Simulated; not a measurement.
# Two self-consistent states of FeN

An SCF can end in more than one state. Here FeN, a borrowed structure type, volume estimated, is run from each state found earlier: which lies lowest, and what else changes?

Computed, not measured: unnamed code, DFT, PBE, with U_eff = 4.44 eV on Fe d, plane waves, PAW.

### 1 Geometry

It takes space group Fm-3m (No. 225, cubic). Conventional cell: a = 4.258 Å, b = 4.258 Å, c = 4.258 Å, α = 90.00°, β = 90.00°, γ = 90.00°. N (site symmetry m-3m) has 6 Fe at 2.13 Å as nearest neighbours. Around Fe (site symmetry m-3m) lie 6 N at 2.13 Å.

Structure file:

```xyz
4
Lattice="2.1290 4.2579 2.1290 2.1290 0.0000 2.1290 -2.1290 0.0000 2.1290" Properties=species:S:1:pos:R:3 pbc="T T T"
N     0.0000    0.0000    0.0000
N     0.0000    2.1290    2.1290
Fe    0.0000    0.0000    2.1290
Fe    2.1290    2.1290    2.1290
```

The states: A, Fe3 up, Fe4 up (collinear spin); B, Fe3 up, Fe4 down (collinear spin). Each run reads its own saved solution as saved_state.

### 2 State A: the run

The input, input.yaml:

```yaml
crystal:
  lattice:
    - [2.128951, 4.257902, 2.128951]
    - [2.128951, 0.0, 2.128951]
    - [-2.128951, 0.0, 2.128951]
  atoms:
    - { symbol: "N", position: [0.0, 0.0, 0.0] }
    - { symbol: "N", position: [0.5, 0.0, 0.5] }
    - { symbol: Fe, position: [0.0, 0.5, 0.5], spin: 4.0 }
    - { symbol: Fe, position: [0.5, 0.5, 0.0], spin: 4.0 }
  symmetry: { detect: false, time_reversal: true }
kpoints:
  mp_grid: { grid: [7, 7, 7], shift: [0, 0, 0] }
magnetization:
  spin_polarized: true
scf:
  occupations: { method: cold, width: 0.0681 }
  lower_state_search: "off"
  max_iter: 200
hamiltonian:
  pseudopotentials: { kind: paw }
  xc: pbe
  hubbard:
    projectors: all-electron-ortho-atomic
    sites: [{ species: Fe, l: d, u_eff: 4.44 }]
basis:
  ecutwfc: 420
  fft_grid_basis: typed
output:
  forces: true
  stress: true
  eigenvalues: true
  bader: true
  populations: true
  elf: true
  write_potential: true
  volumetric_format: npy
  dos:
    e_range: [-12, 8]
    de: 0.05
    projected: { site_lists: { Fe: [Fe], "N": ["N"] } }
checkpoint:
  read: saved_state
```

Output:

```text
Warning: checkpoint.read: basis.xc_grid differs: saved 1, current 2 (points along each axis for each point of the dense box; where the key is left out runs that use forces, runs that use the stress, dielectric runs by a finite field, finite-displacement phonons, runs of phonons.displacement_patterns under a GGA or a meta-GGA, phonons by method: dfpt, dielectric runs by the response, runs on support functions, runs on PAW files under a meta-GGA or a hybrid on one, runs at kind: all_electron or under a hybrid on a GGA, runs under a text's formulas of a gradient, and runs on PAW files that evaluate rPW86 or Becke's exchange or LYP's correlation can take a finer level, which can go by the root key accuracy; a number is taken as typed: the saved number, typed, holds this deck to the state's level, where the deck is accepted there); the SCF iterates at this deck's level from the saved density; a trajectory continued from that state goes on on another energy surface; basis.xc_grid: 1, typed and accepted, keeps it on the saved one
Warning: RAYON_NUM_THREADS=1 ignored (pool sized by the plan → 1); use --threads N
N: projections on atomic orbitals take those of the free atom [He] 2s2 2p3, of charge +0.00 (hamiltonian.pseudopotentials.projection_atoms); the dataset's partial waves leave at most 9.3e-9 of an orbital's norm unspanned inside its sphere
Fe: projections on atomic orbitals take those of the free atom [Ne] 3s2 3p6 3d6 4s2, of charge +0.00 (hamiltonian.pseudopotentials.projection_atoms); the dataset's partial waves leave at most 1.1e-6 of an orbital's norm unspanned inside its sphere
Engine: dft, aarch64-unknown-linux-gnu
Pseudopotentials: kind: paw
Pseudopotential: N, paw, valence charge 5, recommended cutoff 420 eV (normal), N.paw
Pseudopotential: Fe, paw, valence charge 16, recommended cutoff 420 eV (normal), Fe.paw
Functional definition: PBE
  parameter kappa = 0.804
  parameter beta = 0.06672455060314922
  exchange = pbe_x(kappa = kappa, mu = beta*pi^2/3)
  correlation = pbe_c(beta = beta)
Crystal: 4 atoms, lattice volume = 38.597 Å³
Basis set: ecut = 420 eV, 727 PW (Γ), exchange–correlation on 72×48×48 points (8 copies of the dense FFT grid, shifted against one another)
Bands: 30, of which v1, the nominal top of the filled ones, is band 21 counted from 1 (20 counted from 0)
Symmetry: 1 space group operations
k-points: 172 of 343 (time reversal used)
Non-local potential: N, projectors of the file, l = 0: 2, l = 1: 2, l = 2: 1
Non-local potential: Fe, projectors of the file, l = 0: 3, l = 1: 2, l = 2: 3, l = 3: 1
PAW form: soft (Blöchl's): semilocal exchange-correlation on the pseudo side does not see the compensation charge
PAW one-centre angular grid: N, 110 points (default); XC on 64 Gauss nodes
PAW one-centre angular grid: Fe, 590 points (default); XC on 64 Gauss nodes
Initial density: read from a saved state, or passed on in memory by an earlier SCF of this step, an earlier step, the calling program or the single point that the run made first
Starting moments: Σ|m| = 8 μB on 2 of 4 sites; this step starts from the density that it was given
Initial wavefunctions: pseudopotential atomic-orbital guess
Functional: x = pbe(κ = 0.804, μ = 0.2195149727645171), c = pbe(β = 0.06672455060314922)
iter 1 solved again at ethr=5.12e-5 eV; its pass at ethr=3.10e-3 eV (dr2=2.15e-2 eV) is discarded
SCF iter   1: F=—  HF=-9722.490464 eV  |F-HF|=—  |Δ(HF+E_count)|=         —  Δρ=2.79e-2 (↑6.62e-3 ↓2.79e-2)  dr2=2.15e-2  dr2_m=6.85e-2  M=6.000 μB ∫|m|=7.272 μB  β_m=1.00  ethr=5.12e-5  ⟨swp⟩=1.1  Hψ=47834  notcnv=0
preconditioner: auto → Kerker (q_TF=auto, 2.767 Å⁻¹)  [metal: Δε(μ)=0.011 eV  Ē_g=11.721 eV  σ=0.068 eV  W_gap=0.11  n_scr=14 (ndim 8)  ℏωp=30.5 eV  f_vac=0.000  D(μ)=1.27/eV (n_scr^D=6)]
spin=Collinear: Kerker preconditioning applied to the charge; magnetization (m = ρ↑ − ρ↓) channel mixes plain (no charge-response kernel on spin).
SCF iter   2: F=—  HF=-9722.911433 eV  |F-HF|=—  |Δ(HF+E_count)|=   4.21e-1  S|Δr|=    0.00e0  Δρ=1.14e-2 (↑1.14e-2 ↓9.68e-3)  dr2=1.05e-2  dr2_m=1.04e-3  M=6.000 μB ∫|m|=7.267 μB  β_m=1.00  ethr=5.11e-5  ⟨swp⟩=2.0  Hψ=19311  notcnv=0  defer=1
SCF iter   3: F=—  HF=-9723.049899 eV  |F-HF|=—  |Δ(HF+E_count)|=   1.38e-1  S|Δr|=    0.00e0  Δρ=1.40e-3 (↑1.40e-3 ↓1.20e-3)  dr2=3.26e-4  dr2_m=2.20e-5  M=6.000 μB ∫|m|=7.268 μB  β_m=1.00  ethr=2.50e-5  ⟨swp⟩=2.0  Hψ=18003  notcnv=0  defer=2
SCF iter   4: F=—  HF=-9723.052236 eV  |F-HF|=—  |Δ(HF+E_count)|=   2.34e-3  S|Δr|=    0.00e0  Δρ=3.38e-4 (↑3.38e-4 ↓3.07e-4)  dr2=6.06e-5  dr2_m=2.91e-6  M=6.000 μB ∫|m|=7.270 μB  β_m=1.00  ethr=7.76e-7  ⟨swp⟩=2.0  Hψ=14465  notcnv=0  defer=2
SCF iter   5: F=—  HF=-9723.052311 eV  |F-HF|=—  |Δ(HF+E_count)|=   7.42e-5  S|Δr|=    0.00e0  Δρ=1.59e-4 (↑1.59e-4 ↓1.38e-4)  dr2=1.06e-5  dr2_m=9.43e-7  M=6.000 μB ∫|m|=7.271 μB  β_m=0.30  ethr=1.44e-7  ⟨swp⟩=2.2  Hψ=14029  notcnv=0  defer=2
Mixer restart at iter 5: flushing history
spin-set hold released at iteration 5 (site moments contracting): the magnetisation degrees of freedom join the quasi-Newton model from the next iteration; the mixer history was flushed
SCF iter   6: F=—  HF=-9723.052322 eV  |F-HF|=—  |Δ(HF+E_count)|=   1.17e-5  S|Δr|=    0.00e0  Δρ=1.21e-4 (↑1.21e-4 ↓1.17e-4)  dr2=6.80e-6  dr2_m=8.87e-7  M=6.000 μB ∫|m|=7.271 μB  β_m=0.65  ethr=2.52e-8  ⟨swp⟩=1.0  Hψ=10312  notcnv=0  defer=2
SCF iter   7: F=—  HF=-9723.052339 eV  |F-HF|=—  |Δ(HF+E_count)|=   1.71e-5  S|Δr|=    0.00e0  Δρ=8.59e-5 (↑8.59e-5 ↓4.43e-5)  dr2=2.84e-6  dr2_m=6.09e-7  M=6.000 μB ∫|m|=7.273 μB  β_m=0.62  ethr=1.62e-8  ⟨swp⟩=2.0  Hψ=15591  notcnv=0  defer=2
SCF iter   8: F=—  HF=-9723.052340 eV  |F-HF|=—  |Δ(HF+E_count)|=   3.22e-7  S|Δr|=    0.00e0  Δρ=4.22e-5 (↑2.25e-5 ↓4.22e-5)  dr2=1.58e-7  dr2_m=2.54e-7  M=6.000 μB ∫|m|=7.273 μB  β_m=0.81  ethr=6.76e-9  ⟨swp⟩=2.4  Hψ=14878  notcnv=0  defer=2
SCF iter   9: F=—  HF=-9723.052341 eV  |F-HF|=—  |Δ(HF+E_count)|=   1.62e-6  S|Δr|=    0.00e0  Δρ=2.45e-5 (↑7.16e-6 ↓2.45e-5)  dr2=8.36e-8  dr2_m=6.00e-8  M=6.000 μB ∫|m|=7.274 μB  β_m=0.90  ethr=2.38e-10  ⟨swp⟩=8.3  Hψ=62860  notcnv=0
SCF iter  10: F=—  HF=-9723.052342 eV  |F-HF|=—  |Δ(HF+E_count)|=   5.02e-7  S|Δr|=    0.00e0  Δρ=2.00e-5 (↑1.02e-5 ↓2.00e-5)  dr2=1.09e-7  dr2_m=3.92e-8  M=6.000 μB ∫|m|=7.274 μB  β_m=0.95  ethr=1.99e-10  ⟨swp⟩=7.2  Hψ=51587  notcnv=0
SCF iter  11: F=—  HF=-9723.052343 eV  |F-HF|=—  |Δ(HF+E_count)|=   6.89e-7  S|Δr|=    0.00e0  Δρ=1.42e-5 (↑1.05e-5 ↓1.42e-5)  dr2=1.22e-7  dr2_m=1.86e-8  M=6.000 μB ∫|m|=7.274 μB  β_m=0.98  ethr=1.99e-10  ⟨swp⟩=2.0  Hψ=17557  notcnv=0
SCF iter  12: F=-9723.052343 eV  HF=-9723.052343 eV  |F-HF|=8.87e-9  |Δ(HF+E_count)|=   2.99e-7  S|Δr|=    0.00e0  Δρ=1.33e-5 (↑8.11e-6 ↓1.33e-5)  dr2=6.05e-8  dr2_m=1.47e-8  M=6.000 μB ∫|m|=7.274 μB  ethr=1.99e-10  ⟨swp⟩=5.0  Hψ=56593  notcnv=0
SCF 1 converged in 12 iterations: F = -9723.052343 eV  dr2 = 6.05e-8
this state was not tested for a lower state beside it, because cold or Methfessel-Paxton smearing, or corrected tetrahedra, fill the levels in a way that the test cannot read (fill_not_monotonic; see scf.lower_state_search)
SCF converged after 12 iterations
Magnetization: 6.0000 μB (24.0000 up, 18.0000 down)
Absolute magnetization: 7.2747 μB (∫|ρ↑−ρ↓|, with the PAW one-centre terms)
Spin contamination: 0.5516 ħ² per cell (⟨S²⟩ above its minimum at these occupations)
Per-site moments (μB) at R_I (Å): [(-0.2942904600692719, 0.8781922875), (-0.2941432236510277, 0.8781922875), (3.066915140280741, 0.8781922875), (3.0669337364801983, 0.8781922875)]
Free energy (F): -9723.052343 eV
Harris-Foulkes:  -9723.052343 eV  (|F-HF|=8.87e-9)
Internal energy: -9723.051927 eV  (E = F + TS)
E sigma→0 (E₀):  -9723.052204 eV
Entropy (-TS):   -0.000416 eV (-0.104 meV/atom)
Fermi energy:    14.464518 eV
Step filling:    the computed levels leave a gap of 0.0147 eV = 0.2 smearing widths at the electron count; against every level under it full and every level over it empty, smearing changes F+E_penalty+E_count by -0.057 meV and its σ→0 estimate by +0.082 meV
--- Per-component energies (eV) ---
  E_band       = -529.406274
  E_kinetic    = 939.809132
  E_local      = -4941.830213  (includes V_loc(G=0)·N_el)
  E_nonlocal   = 544.238810
  E_hartree    = 2018.918873
  E_xc         = -350.139230
  E_vxc        = -448.588813  (∫ρ·V_xc dr)
  E_hubbard    = 2.986617  (on-site DFT+U / exact-exchange correction)
  E_vhub       = -21.797106  (the Hubbard potential's part of the band-sum identity)
  E_paw        = -2990.373845  (= ΣΔE_a)
  E_vpaw       = -639.061651  (= ΣTr[D̂ρ^β])
  E_aug_tail   = 0.002249  (compensation charges beyond the density's cutoff)
  E_ewald      = -4946.664320
  E_smearing   = -0.000416  (= −TS)
  E_closure    = 0.000000  (closes the sum)
  Σ components = -9723.052343   (vs F -9723.052343, Δ=0.00e0)
--- Forces (eV/Å), atoms counted from 1 ---
  atom   1  N     -0.00000000     0.00000000     0.00000000
  atom   2  N      0.00000000    -0.00000002    -0.00000001
  atom   3  Fe    -0.00000000     0.00000004     0.00000002
  atom   4  Fe     0.00000004    -0.00000001     0.00000001
  max |Σ_I F_I| component: 3.93e-8 eV/Å
--- Stress (GPa, compression-positive) ---
        1.678192       1.135298      -0.092237
        1.134571       2.536896       1.135914
       -0.092252       1.136536       1.682309
  P = ⅓ Tr σ = 1.9658 GPa (19.658 kbar)
--- Band table (eV; the first three rows and the last of 344) ---
  k-point 0 ↑: bands = ["-74.8302", "-74.8226", "-41.8809", "-41.8672", "-40.3654", "-40.3564", "-40.3007", "-40.2669", "-1.5928", "0.3174", "7.7570", "8.5016", "8.7959", "8.9272", "8.9855", "9.6420", "9.7226", "10.3171", "10.6439", "10.6893", "12.0284", "12.3133", "12.3174", "14.1353", "14.1358", "14.1683", "19.4229", "21.3008", "25.9220", "27.1862"]
  k-point 1 ↑: bands = ["-74.8294", "-74.8223", "-41.8820", "-41.8698", "-40.3679", "-40.3603", "-40.2994", "-40.2683", "-1.3623", "0.4308", "7.7055", "8.4045", "8.5317", "8.6655", "9.3372", "9.3454", "9.3757", "9.9580", "10.4938", "11.0186", "11.2838", "12.6208", "13.2050", "13.6199", "14.1480", "14.6888", "20.2526", "22.0332", "25.8146", "26.9633"]
  k-point 2 ↑: bands = ["-74.8275", "-74.8223", "-41.8843", "-41.8761", "-40.3736", "-40.3691", "-40.2949", "-40.2726", "-0.7348", "0.6498", "7.3959", "7.9607", "8.2592", "8.3167", "8.7591", "8.7902", "9.2448", "9.9916", "10.0639", "10.8258", "11.8373", "12.6898", "12.9683", "14.0068", "14.7406", "15.7404", "21.7701", "23.2844", "25.5496", "26.4459"]
  k-point 171 ↓: bands = ["-71.0326", "-71.0306", "-37.4775", "-37.4665", "-36.9992", "-36.9902", "-36.9739", "-36.9431", "-0.5456", "-0.0626", "9.1158", "9.8225", "10.5690", "11.4470", "11.8027", "11.8729", "13.0242", "13.8360", "16.5320", "16.6213", "16.9099", "17.1235", "17.4956", "17.9176", "18.7676", "19.2327", "22.9482", "23.9145", "26.9203", "27.0843"]
Occupation matrices written to <dir>
--- Löwdin populations: 4 sites ---
  site symbol       q [e]    m [muB]
     0      N      6.0412    -0.3053
     1      N      6.0413    -0.3051
     2     Fe     14.8541     3.2917
     3     Fe     14.8541     3.2917
  spilling = 0.004983 (of n_electrons = 42.000000)
--- Bader charges: 4 sites ---
  site symbol  charge [e]  shift [e]    m [muB]
     0      N     -1.3491     0.0027    -0.2719
     1      N     -1.3492     0.0027    -0.2717
     2     Fe      1.3492     0.0027     3.2718
     3     Fe      1.3492     0.0027     3.2719
  estimated error of the sums over rays = 4.1e-4 e
```

It took 1.9 min on 1 thread of an Arm CPU, shared host; peak memory 0.69 GiB.

### 3 What state A looks like

States per cell by energy window, from dos.tsv and pdos.tsv (tetrahedra; eV from the Fermi level):

```csv
from,to,total,up,down,Fe d,N p
-8.0,-7.0,0.99,0.99,0.00,0.61,0.30
-7.0,-6.0,3.51,3.18,0.33,2.49,0.88
-6.0,-5.0,3.65,2.32,1.33,2.17,1.29
-5.0,-4.0,3.18,2.31,0.87,2.29,0.78
-4.0,-3.0,3.33,1.20,2.13,1.76,1.47
-3.0,-2.0,2.84,1.57,1.27,1.12,1.50
-2.0,-1.0,2.28,1.11,1.18,1.09,1.03
-1.0,0.0,2.15,1.27,0.88,0.82,1.21
0.0,1.0,1.13,1.13,0.00,0.23,0.84
1.0,2.0,1.17,0.88,0.28,0.45,0.69
2.0,3.0,3.19,0.02,3.17,2.91,0.19
3.0,4.0,2.76,0.00,2.76,2.34,0.30
4.0,5.0,1.56,0.00,1.56,1.13,0.34
```

By element, from the tables in the log (a charge is positive for electrons lost): Löwdin charges also hold the electrons that the projection spills.

```csv
element,atoms,Bader charge (e),Bader volume (Å³),Löwdin charge (e),"Bader moment, size (μB)"
N,2,-1.35,10.8,-1.04,0.27
Fe,2,+1.35,8.5,+1.15,3.27
```

The Löwdin projection spills 0.5 % of the electrons and depends on the orbitals chosen; where it disagrees with Bader's partition, neither is an observable.

Occupation eigenvalues of the Hubbard shells:

```csv
atom,shell,spin,eigenvalues
Fe3,d,up,0.88 0.90 0.99 1.00 1.00
Fe3,d,down,0.06 0.07 0.18 0.21 0.97
Fe4,d,up,0.88 0.90 0.99 1.00 1.00
Fe4,d,down,0.06 0.07 0.18 0.21 0.97
```

The main site moments: Fe3 up, Fe4 up.

[end of part 1 of 2]
